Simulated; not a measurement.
Relaxed sheet of ZnS (a trial structure of the antiPbO type), cell area A = 15.567 Å²:

```xyz
4
Lattice="3.9455 0.0000 0.0000 0.0000 3.9455 0.0000 0.0000 0.0000 30.0000" Properties=species:S:1:pos:R:3 pbc="T T F"
Zn    0.0000    0.0000   15.0000
Zn    1.9728    1.9728   15.0000
S     0.0000    1.9728   16.3602
S     1.9728    0.0000   13.6398
```

Computed with DFT PBE+D3(BJ), scalar-relativistic, plane waves, PAW. Settings: cutoff 420 eV, Γ-centred mesh 6×6×1 on the computed 4-atom cell, Gaussian smearing of 0.02 eV; no spin polarisation. No periodic images along c.

Under strain along x with y held, atoms relaxed, stress positive in compression; ΔE is the free energy at this smearing, of which the stress is the derivative:

```csv
strain (%),σxx (N/m),σyy (N/m),ΔE (meV/cell),thickness (Å)
-2,0.942,0.139,8.86,2.758
+2,-0.810,-0.114,8.04,2.681
```

Question: Which in-plane elastic constants follow from the stresses?

Answer: Central differences over Δε = 0.04 give C11 = 43.8 N/m from the stress along the strain and C12 = 6.3 N/m from the stress across it.

Question: Do the energies agree?

Answer: The second difference [ΔE(−ε) + ΔE(+ε)]/(A·ε²) = (8.86 + 8.04) meV/(15.567 Å² × 0.0004) × 16.02 N/m per eV/Å² = 43.5 N/m should equal C11 = 43.8 N/m; they differ by 0.7 %, so the two routes agree. The stress in compression and in tension differ in size because of the third-order constants.

Question: The unstrained thickness between the outer atoms is 2.720 Å. How does it respond?

Answer: d ln t/dε = (2.681 − 2.758)/(2.720 × 0.04) = -0.71: the sheet thins as it is stretched, as its bonds turn towards the plane.

Question: The gap on the k mesh is 2.971 eV at −2 %, 2.925 eV unstrained and 2.742 eV at +2 %. What is its slope?

Answer: On the stretched side -91 meV a percent, on the compressed side -23 meV a percent. The slopes differ, though both band edges stay at the same k points of the mesh: the gap curves with strain, or bands of different character cross there.

Wall times with 4 atoms in the input, where recorded: PBE+D3(BJ) cell relaxation, 10 s on 2 threads of Arm Neoverse V2; PBE+D3(BJ) relaxation (3 runs), 37 to 49 s each on 2 threads of Arm Neoverse V1. Launch command: `dft run input.yaml --threads 2 --pin off --max-ram 5120MiB --backend cpu --events-out ev --progress --plain --runs-dir out`. Each time covers all that its run computed. The hosts were shared with other jobs. The program was a development build.
